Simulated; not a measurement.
# fluorite-structured SrCl₂

**The experiment.** The Crystallography Open Database holds a cell as deposited of cubic SrCl2 (space group Fm-3m), temperature not stated (1963): a = 6.977 Å, 28.30 Å³/atom.

Computed with an electronic-structure code (plane waves, PAW, 420 eV cutoff): PBE, scalar-relativistic, no spin polarisation, 8×8×8 k-mesh, Gaussian smearing of 0.05 eV; PAW files: the program's generated set soft_2.

```yaml
crystal:
  lattice:
    - [0.00000, 3.52061, 3.52061]
    - [3.52061, 0.00000, 3.52061]
    - [3.52061, 3.52061, 0.00000]
  atoms:
    - { symbol: Sr, position: [0.00000, 0.00000, 0.00000] }
    - { symbol: Cl, position: [0.25000, 0.25000, 0.25000] }
    - { symbol: Cl, position: [0.75000, 0.75000, 0.75000] }
```

The start was a prototype's sites filled with these elements; the Crystallography Open Database holds the compound in this structure.

The geometry was relaxed with PBE and stays fixed; the gap of the first row includes a band path, the others are on their meshes. A negative pressure means that the level wants a smaller cell.

| level | k-mesh | gap (eV) | P (GPa) | rough cost (core-min) |
| --- | --- | --- | --- | --- |
| PBE | 8×8×8 | 5.24 | 0.0 | – |
| r²SCAN | 8×8×8, 500 eV | 5.86 | -0.7 | 0.22 |
| PBEsol | 8×8×8 | 5.04 | -1.9 | 0.09 |
| PBE with spin–orbit coupling | 8×8×8 | 5.24 | 0.0 | 0.5 |
| HSE06 | 4×4×4 | 6.51 | -0.5 | 0.6 |

Task: And under LDA (8×8×8): gap, pressure?

Result: Gap 4.78 eV, pressure -3.6 GPa; cost roughly 5 core-seconds.

**Reading the ladder.**

To first order a pressure P at this geometry moves the equilibrium volume by ΔV/V ≈ P/B0, with B0 = 34 GPa from PBE's equation of state: r²SCAN −0.72/33.6 = −2.1 %, about 28.5 Å³/atom; PBEsol −1.92/33.6 = −5.7 %, about 27.4 Å³/atom; LDA −3.63/33.6 = −10.8 %, about 25.9 Å³/atom; HSE06 −0.49/33.6 = −1.5 %, about 28.7 Å³/atom (from 29.09). These are estimates, not relaxations, and those over 6 % overshoot where the cell shrinks, since it stiffens.

The database's cell has 28.30 Å³/atom; among these estimates r²SCAN comes closest.

The pressures rise from LDA over PBEsol to PBE. The gradient terms favour an uneven density and so weaken the binding; PBEsol's are smaller than PBE's, and LDA has none.

Spin–orbit coupling leaves the gap on the mesh nearly as it is, so the states at the edges carry little orbital momentum on heavy atoms, or both edges shift alike.

HSE06 widens the gap from 5.24 to 6.51 eV (meshes differ): its quarter of short-range exact exchange removes part of the self-interaction that holds occupied states too high in PBE.

**Against experiment.** PBE gives 7.041 Å and 29.09 Å³/atom, +2.8 % in volume (+0.9 % in length) from the database's cell. PBE usually overestimates volumes by a few per cent. The static lattice also lacks zero-point motion and thermal expansion, roughly 1.3 to 3.2 % in volume at 300 K (room temperature assumed) by Grüneisen's rule, γ·3k_BT/(B0·V0) with γ of 1 to 2.5, so its own overestimate is larger than the figure.

Kohn–Sham gaps of semilocal functionals lie under measured ones, often by a third or more.

The hybrid's mesh is coarser. The hybrid's pressure is less tightly converged. Pressures are a third of the stress tensor's trace; costs are rough, on shared cores.

SrCl₂ comes out as a wide-gap ionic insulator at every level computed. In the usual ionic picture, the filled Cl 3p shell forms the valence band and empty Sr 5s and 4d states form the conduction band, so the gap is essentially the cost of moving an electron from anion back to cation. The chlorine character of the upper valence band also fits the negligible effect of spin–orbit coupling.

Because all levels share one geometry, the spread in gaps from LDA to HSE06 is electronic and not a by-product of different volumes. Gap and pressure rise together from LDA through PBEsol to PBE, but r²SCAN and HSE06 break that pattern, combining larger gaps with negative pressures. A wider gap therefore doesn't imply a larger preferred cell.

The low bulk modulus reflects large, singly charged anions held by comparatively weak electrostatic forces, which is why modest pressure differences translate into noticeable volume changes. The gaps don't give the optical onset, since weak screening in such a halide favours strongly bound excitons.
